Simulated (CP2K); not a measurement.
The system is TiO.

```
Ti O
1.0
     3.00939    0.00000    0.00000
     0.00000    3.00939    0.00000
     0.00000    0.00000    3.68042
Ti O
1 1
Cartesian
  0.0000 0.0000 0.0000
  0.0000 0.0000 1.8402
```

The cell was built by a generator and needn't be a form met in nature.

Base run:

```yaml
Program: CP2K 2026.2
Functional: PBE
Potentials_or_basis: POTENTIAL_UZH Ti GTH-PBE-q12, O GTH-PBE-q6; TZVP-MOLOPT-PBE-GTH basis
Density_cutoff: 11565 eV
k_mesh: 9 × 9 × 7
Occupations: fermi-dirac, width 0.05 eV
Spin: no spin polarisation
```

Its results: band gap on the k mesh none (metal or under the smearing width); pressure 0.7 GPa.

Problem. After a change of settings the same cell gave: band gap on the k mesh none (metal or under the smearing width); pressure 5.6 GPa. Which change was it?
A. functional from PBE to LDA
B. functional from PBE to TASK
C. functional from PBE to vdW-DF2
D. functional from PBE to optB88-vdW

Solution. C.

Caveats: the basis of atomic orbitals isn't converged, which shifts pressures, moduli and gaps; semilocal functionals often make such compounds metallic where correlation or magnetic order opens a gap, which also shifts bond lengths; the potentials were made for another functional, which shifts forces and pressure (some runs).

Timing: 7 timed runs behind this (inputs of 2 atoms) took 25 to 64 s of wall time each (median 28 s), on one thread of AMD EPYC 9R45 (Zen 5). Launch command: `OMP_NUM_THREADS=1 cp2k.psmp -i tio_charges.inp -o tio_charges.out`. The hosts were shared, so the times are rough.
